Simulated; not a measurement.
ZrTi, DFT, LDA, PAW with the program's default frozen-core files, scalar-relativistic, run on 1 thread of Intel(R) Xeon(R) Processor @ 2.50GHz (Skylake/Cascade Lake) on a shared host.

The structure comes from a relaxation in the same program, started in the L10 type. Whether it is a known phase or the ground state wasn't checked. The listed cell was then made from it by scaling, straining or moving an atom.

Command: `dft run input.yaml --threads 1 --pin off --max-ram 2048MiB --backend cpu --events-out ev --progress --plain --runs-dir out`

```yaml
crystal:
  lattice:
    - [3.0169104574, 0.0, 0.0]
    - [0.0, 3.0169104574, 0.0]
    - [0.0, 0.0, 4.1097346447]
  atoms:
    - { symbol: Ti, position: [0.0, 0.0, 0.0] }
    - { symbol: Zr, position: [0.5, 0.5, 0.5] }
kpoints:
  mp_grid: { grid: [13, 13, 10] }
scf:
  occupations: { method: fermi_dirac, width: 0.05 }
hamiltonian:
  xc: lda
  pseudopotentials: { kind: paw }
output:
  forces: true
  stress: true
  eigenvalues: true
  efg: { contact_densities: true }
```

How large is the problem that the program sets up?

168 irreducible k-points, 709 plane waves at Γ, 16 bands.

Estimate the wall time and the peak memory.

19 s of wall time for 7 SCF iterations, with a peak of 0.47 GiB. Times on shared machines scatter by tens of per cent.

And the same cell and mesh by full-potential LAPW, asked for forces, stress, eigenvalues, on the same hardware?

93 s, peak memory 0.67 GiB.
